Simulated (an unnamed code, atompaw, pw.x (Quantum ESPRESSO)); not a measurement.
**Equation-of-state test of one PAW (atompaw) potential (Pt (Z = 78))**

- Element: platinum (Pt)
- Generator: atompaw 4.2.0.5
- Type: PAW
- Functional: PBEsol
- Relativity: scalar-relativistic
- Frozen core: [Xe] 4f14
- Valence charge: 10
- Reference configuration: 5d8 6s2 6p0
- Partial waves: 6s (bound): rc 2.05 bohr; 6s channel at 0.45 Ry: rc 3.00 bohr; 6p (bound, empty): rc 3.00 bohr; 6p channel at 1.9 Ry: rc 3.00 bohr; 5d (bound): rc 2.35 bohr; 5d channel at 3.35 Ry: rc 3.00 bohr
- Local potential: bessel scheme, radius 2.20 bohr
- Core correction: smooth core density matched at 2.70 bohr
- Augmentation charge: sinc compensation charge, radius 2.35 bohr; PAW radius 3.00 bohr; waves and projectors: custom rrkj gramschmidtortho

Crystal test: bcc Pt in pw.x 7.5, no spin, 15³ k-points, Fermi–Dirac smearing 0.01 Ry, cutoffs 45/450 Ry. The reference is all-electron LAPW (unnamed code) with the same functional, mesh and smearing; V0 and B0 come from Birch–Murnaghan fits to the pressures at five volumes. Errors are pseudo minus all-electron; Δ is the rms difference of the E(V) curves that follow from these fits, minima aligned, over ±6 % about the mean V0. Mesh and smearing are coarse, so the numbers serve the comparison and aren't converged zero-temperature values; the lattice is a test structure that the element need not adopt.

| V (Å³/atom) | P all-electron (GPa) | P pseudo (GPa) |
| --- | --- | --- |
| 14.538 | 14.14 | 29.75 |
| 14.920 | 5.68 | 19.67 |
| 15.303 | -1.52 | 10.98 |
| 15.686 | -7.65 | 3.60 |
| 16.068 | -12.86 | -2.70 |

All-electron: a0 = 3.122 Å (V0 = 15.22 Å³/atom), B0 = 273.8 GPa.

Pseudopotential: mean pressure error (GPa): +12.70; a0 (Å): 3.168; a0 error (%): +1.47; B0 error (%): -5.1; Δ (meV/atom): 40.0. The largest radius (3.00 bohr) exceeds half the bond length (2.56 bohr), so the spheres overlap, which is one possible source of error among others. This is a poor potential for the solid.

Problem. At the middle volume, how do free energy and pressure move when the wave cutoff is lowered (ecutrho held at 450 Ry)?

Solution.

| cutoff (Ry) | shift of F (meV/atom) | shift of P (GPa) |
| --- | --- | --- |
| 20 | +71.9 | -1.65 |
| 27 | +35.7 | -1.31 |
| 36 | +3.4 | +0.19 |

The run at the middle volume (120 k-points, 9 iterations) took about 12 s on one core of a shared host (Intel(R) Xeon(R) 6975P-C, 192 threads, 756 GiB, load 75).
